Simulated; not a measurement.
**5 guesses for Y2ScAs3 and where they end**

All numbers below come from an electronic-structure code, DFT PBE, scalar-relativistic, plane waves, PAW. Settings: cutoff 420 eV, Γ-centred meshes spaced at most about 0.3 Å⁻¹, and about 0.25 Å⁻¹ or finer for metals (2π included), Gaussian smearing. Collinear spin in cells that started with moments and kept them past the coarse steps, no spin elsewhere.

Each guess was relaxed in cell and atoms at zero pressure, within the symmetry of its start. All energies are static (0 K, no zero-point motion). Coordination counts As atoms around Sc and Y (those within 1.25 times the shortest such distance or 1.15 times the sum of covalent radii, 1.27 where that leaves under three; a plus sign parts nearer from farther groups; the shortest distance is added where it exceeds 1.18 times the sum of covalent radii).

| guess | made from | start group | V start (Å³/atom) | end group | V end (Å³/atom) | coordination at the end | gap on mesh (eV) | largest moment (μB) | E over the lowest end (meV/atom) |
| --- | --- | --- | --- | --- | --- | --- | --- | --- | --- |
| 1 | random cell | P6/mmm | 25.0 | ? | ? | ? | ? | ? | ? |
| 2 | random cell | R-3m | 24.6 | R-3m | 29.1 | Y 3, Sc 6 | 0 | - | 379 |
| 3 | random cell | I4/mmm | 22.6 | I4/mmm | 32.1 | Y 5, Sc 4 from 3.6 Å | 0 | 0.7 | 223 |
| 4 | TmCo3B2 type | P6/mmm | 21.1 | P6/mmm | 26.6 | Y 6, Sc 12 from 3.9 Å | 0 | 0.7 | 95 |
| 5 | La2CuSi3 type | P-6m2 | 24.5 | P-6m2 | 23.0 | Y 6+3, Sc 3 | 0 | 0.3 | 0 |

Guess 1 as it starts:

```
Y Sc As
1.0
     4.15778    0.00000    0.00000
    -2.07889    3.60074    0.00000
     0.00000    0.00000   10.03188
Y Sc As
2 1 3
Direct
  0.00000 0.00000 0.29243
  0.00000 0.00000 0.70757
  0.00000 0.00000 0.50000
  0.33333 0.66667 0.50000
  0.66667 0.33333 0.50000
  0.00000 0.00000 0.00000
```

Q: Fill in the missing row: what does this guess relax into, and where does it rank?

A: It ends in space group P6/mmm (No. 191), with a = 4.776 Å, c = 11.304 Å, 37.2 Å³/atom and no gap, without spin. It lies 1.06 eV/atom over the lowest end, above guess 2 and so the highest of the set. Counting As atoms around Sc and Y, this end has Y 1, Sc 6 and the lowest (guess 5) has Y 6+3, Sc 3.

```cif
data_structure
_symmetry_space_group_name_H-M 'P 1'
_symmetry_Int_Tables_number 1
_cell_length_a 4.7756
_cell_length_b 4.7756
_cell_length_c 11.3038
_cell_angle_alpha 90.000
_cell_angle_beta 90.000
_cell_angle_gamma 120.000
_cell_volume 223.26
loop_
_atom_site_label
_atom_site_type_symbol
_atom_site_fract_x
_atom_site_fract_y
_atom_site_fract_z
_atom_site_occupancy
Y1 Y 0.00000 0.00000 0.22684 1
Y2 Y 0.00000 0.00000 0.77316 1
Sc1 Sc 0.00000 0.00000 0.50000 1
As1 As 0.33333 0.66667 0.50000 1
As2 As 0.66667 0.33333 0.50000 1
As3 As 0.00000 0.00000 0.00000 1
```

The zero of energy is the elements' standard structures at the same level; no fitted shifts are applied.

Q: Is the lowest end bound against the elements?

A: Yes: its formation energy is −0.65 eV/atom. It lies below the elements, which doesn't yet make it stable against other compounds or structures.

A magnetic state wasn't ruled out in cells without spin, among them R-3m. The reference form of As is held partly by dispersion forces, which this level lacks. The magnetic state reached may not be the lowest. Cells relaxed within their symmetry can be saddle points. A lower structure may well exist outside this small set. Some candidate types were left out of the draw beforehand, so a known form may be missing.

Timing: 5 of the runs behind this (PBE cell relaxation; inputs of 6 atoms) needed 4.4 to 28 min of wall time each (median 12 min), on one thread of Arm Neoverse N1. Launch command: `dft run input.yaml --threads 1 --pin off --max-ram 2560MiB --backend cpu --events-out ev --progress --plain --runs-dir out`. The hosts were shared, and the program was a development build.
